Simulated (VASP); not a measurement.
VASP inputs for AlGaP₂ (ordered alloy on zincblende lattice)

INCAR

```
NSW = 0
NBANDS = 21
GGA = PE
LASPH = .TRUE.
SIGMA = 0.02
LCHARG = .FALSE.
EDIFF = 1E-7
ENCUT = 520
LWAVE = .FALSE.
PREC = Accurate
ISMEAR = -1
IBRION = -1
ISIF = 2
LREAL = .FALSE.
NELM = 120
```

KPOINTS

```
KPOINTS created by Atomic Simulation Environment
0
Gamma
8 8 8
0 0 0
```

KPOINTS_OPT

```
special points
10
Reciprocal
0.0000000000 0.0000000000 0.0000000000 1
0.5000000000 0.0000000000 0.0000000000 1
0.5000000000 0.1875022501 -0.1875022501 1
0.8124977499 0.5000000000 0.1875022501 1
0.5000000000 0.5000000000 0.5000000000 1
0.3437511250 0.0000000000 -0.3437511250 1
0.6562488750 0.3437511250 0.0000000000 1
0.5000000000 0.5000000000 0.0000000000 1
0.6562488750 0.6562488750 0.1875022501 1
0.8124977499 0.3437511250 0.3437511250 1
```

POSCAR

```
Al Ga P
 1.0000000000000000
     1.9325469430829916    1.1157564977940095    6.3113310730467322
    -1.9325469430829916    1.1157564977940095    6.3113310730467322
     0.0000000000000000   -2.2315129956376509    6.3113310730379570
 Al  Ga  P
   1   1   2
Cartesian
  1.9325469430829916  1.1157564977940007  6.3148572808879084
  0.0000000000000000 -0.0000000000248102  9.4648791867796209
 -0.0000000000000000 -0.0000000000186071  7.0984440529088708
  0.0000000000000001 -0.0000000000434292 16.5676386840569236
```

VASP ran with the recommended PBE PAW datasets (26 valence electrons in the cell).

Estimate the main results of this run.

gap between bands v and c 1.59 eV; least direct gap 1.85 eV; pressure 1.9 GPa; largest force 0.06 eV/Å.

Band v is the last that the valence electrons fill when counted band by band, and c is the next. Levels in eV from the top of v:

```tsv
point	v−1	v	c	c+1
Γ	0.00	0.00	1.85	2.90
L	-1.85	-1.72	2.53	2.71
B1	-1.90	-1.86	2.65	3.13
B	-1.90	-1.86	2.65	3.13
Z	-0.41	-0.41	2.36	3.05
X	-2.09	-1.78	2.51	3.99
Q	-2.09	-1.78	2.51	3.99
F	-0.95	-0.94	1.59	1.79
```

Timing: the PBE single point behind this (4 atoms in its input) took 2.4 min (wall time) on one MPI rank of Intel Xeon 6975P-C. Command: `mpirun -np 1 vasp_std`. The host was shared with other jobs, which can slow a run.
